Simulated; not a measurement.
input.yaml

```yaml
crystal:
  lattice:
    - [-2.8895631463, 2.5326012468, 1.3285247869]
    - [2.5326012468, -2.8895631463, 1.3285247869]
    - [2.8428266539, 2.8428266539, -1.9823011596]
  atoms:
    - { symbol: As, position: [0.0208380531, 0.9791619469, 0.0] }
    - { symbol: As, position: [0.7291619469, 0.2708380531, 0.5] }
hamiltonian:
  xc: lda
  pseudopotentials:
    kind: paw
    paw:
      As: "pseudopotentials/As.paw"
basis:
  ecutwfc: 420
  fft_grid_basis: typed
kpoints:
  mp_grid: { grid: [16, 16, 10], shift: [0, 0, 0] }
magnetization:
  spin_polarized: false
scf:
  occupations: { method: fermi_dirac, width: 0.1 }
  lower_state_search: "off"
output:
  stress: true
  write_density: true
  write_potential: true
  elf: true
  volumetric_format: npy
```

Output

```
Warning: the record states the generating functional pbe (its physics header spells it `PBE`), which answers neither for hamiltonian.xc's functional nor for the lda family's — results may be inconsistent (PPs are generated against a specific XC)
Engine: dft, aarch64-unknown-linux-gnu
Pseudopotentials: kind: paw
Pseudopotential: As, paw, valence charge 15, recommended cutoff 420 eV (normal) 
Functional definition: SPW92
  exchange = slater_x
  correlation = pw_c
Crystal: 2 atoms, lattice volume = 37.120 Å³
Basis set: ecut = 420 eV, 727 PW (Γ)
Bands: 19, of which v1, the nominal top of the filled ones, is band 15 counted from 1 (14 counted from 0)
Symmetry: 4 space group operations
Space group: C2/c (ITA 15), of the structure as read, at distance tolerance 3.3e-5 Å
k-points: 690 of 2560
Non-local potential: As, projectors of the file, l = 0: 2, l = 1: 2, l = 2: 3, l = 3: 1
PAW form: soft (Blöchl's): semilocal exchange-correlation on the pseudo side does not see the compensation charge
PAW frozen core: As, regenerated for the run's functional, and the local potential with it (the file was generated under x = pbe(κ = 0.804, μ = 0.2195149727645171), c = pbe(β = 0.06672455060314922))
PAW one-centre angular grid: As, 590 points (default); XC on 64 Gauss nodes
Initial density: superposition of atomic densities (neutral atoms: chi_scale 0, normalization atom), corrected by the library's trained network
Initial wavefunctions: pseudopotential atomic-orbital guess
Functional: x = slater, c = lda
SCF iter   1: F=—  HF=-9547.054142 eV  |F-HF|=—  |Δ(HF+E_count)|=         —  Δρ=5.91e-3  dr2=8.87e-3  ethr=1.77e-3  ⟨swp⟩=5.2  Hψ=61659  notcnv=0
SCF iter   2: F=—  HF=-9547.051338 eV  |F-HF|=—  |Δ(HF+E_count)|=   2.80e-3  Δρ=3.49e-3  dr2=3.90e-3  ethr=2.96e-5  ⟨swp⟩=1.0  Hψ=18642  notcnv=0
SCF iter   3: F=—  HF=-9547.049886 eV  |F-HF|=—  |Δ(HF+E_count)|=   1.45e-3  Δρ=4.91e-4  dr2=1.59e-4  ethr=1.30e-5  ⟨swp⟩=2.0  Hψ=16140  notcnv=0
SCF iter   4: F=—  HF=-9547.049791 eV  |F-HF|=—  |Δ(HF+E_count)|=   9.44e-5  Δρ=2.89e-4  dr2=2.68e-5  ethr=5.31e-7  ⟨swp⟩=2.0  Hψ=22804  notcnv=0
SCF iter   5: F=—  HF=-9547.049780 eV  |F-HF|=—  |Δ(HF+E_count)|=   1.15e-5  Δρ=5.12e-5  dr2=9.48e-7  ethr=8.92e-8  ⟨swp⟩=2.0  Hψ=23471  notcnv=0
SCF iter   6: F=—  HF=-9547.049779 eV  |F-HF|=—  |Δ(HF+E_count)|=   6.87e-7  Δρ=1.46e-5  dr2=1.05e-7  ethr=3.33e-10  ⟨swp⟩=9.0  Hψ=108057  notcnv=0
SCF iter   7: F=-9547.049779 eV  HF=-9547.049779 eV  |F-HF|=5.14e-9  |Δ(HF+E_count)|=   3.42e-8  Δρ=3.59e-6  dr2=6.21e-9  ethr=3.33e-10  ⟨swp⟩=7.0  Hψ=78237  notcnv=0
SCF 1 converged in 7 iterations: F = -9547.049779 eV  dr2 = 6.21e-9
SCF converged after 7 iterations
Free energy (F): -9547.049779 eV
Harris-Foulkes:  -9547.049779 eV  (|F-HF|=5.14e-9)
Internal energy: -9547.028231 eV  (E = F + TS)
E sigma→0 (E₀):  -9547.039005 eV
Entropy (-TS):   -0.021548 eV (-10.774 meV/atom)
Fermi energy:    12.556484 eV
--- Per-component energies (eV) ---
  E_band       = -411.388016
  E_kinetic    = 210.166955
  E_local      = -3043.302694  (includes V_loc(G=0)·N_el)
  E_nonlocal   = -1330.648766
  E_hartree    = 1729.282630
  E_xc         = -160.186160
  E_vxc        = -161.965300  (∫ρ·V_xc dr)
  E_paw        = -3506.185409  (= ΣΔE_a)
  E_vpaw       = 455.793814  (= ΣTr[D̂ρ^β])
  E_aug_tail   = 0.000018  (compensation charges beyond the density's cutoff)
  E_ewald      = -3450.305264
  E_core_change = 4.150460  (= ΣΔE_core)
  E_smearing   = -0.021548  (= −TS)
  E_closure    = 0.000000  (closes the sum)
  Σ components = -9547.049779   (vs F -9547.049779, Δ=0.00e0)
--- Stress (GPa, compression-positive) ---
        8.301487       0.868020       0.094682
        0.868020       8.301487       0.094682
        0.094682       0.094682       8.639097
  P = ⅓ Tr σ = 8.4140 GPa (84.140 kbar)
--- Band table (eV; the first three rows and the last of 690) ---
  k-point 0: bands = ["-23.6874", "-23.6677", "-23.6156", "-23.5897", "-23.5817", "-23.5598", "-23.5389", "-23.5311", "-23.5093", "-23.4561", "-3.3243", "4.3072", "7.9665", "8.3068", "13.8282", "16.9745", "17.1704", "18.4569", "19.2102"]
  k-point 1: bands = ["-23.6858", "-23.6673", "-23.6117", "-23.5886", "-23.5823", "-23.5625", "-23.5366", "-23.5303", "-23.5119", "-23.4600", "-3.2143", "3.9075", "8.0754", "8.3461", "14.4167", "16.5130", "17.0555", "17.6439", "19.2166"]
  k-point 2: bands = ["-23.6813", "-23.6661", "-23.6013", "-23.5843", "-23.5836", "-23.5683", "-23.5320", "-23.5282", "-23.5195", "-23.4712", "-2.8854", "2.9162", "8.3953", "8.5478", "15.1367", "15.1911", "17.0831", "17.2905", "19.2125"]
  k-point 689: bands = ["-23.6670", "-23.6670", "-23.5766", "-23.5766", "-23.5579", "-23.5579", "-23.5346", "-23.5346", "-23.5297", "-23.5297", "0.1626", "0.1626", "5.4633", "5.4633", "18.1523", "18.1523", "19.5728", "19.5728", "23.1050"]
```

Run time: the run behind this (2 atoms in its input) took 20 s of wall time on 2 threads of Arm Neoverse V1. The host was shared with other jobs. The program was a development build.
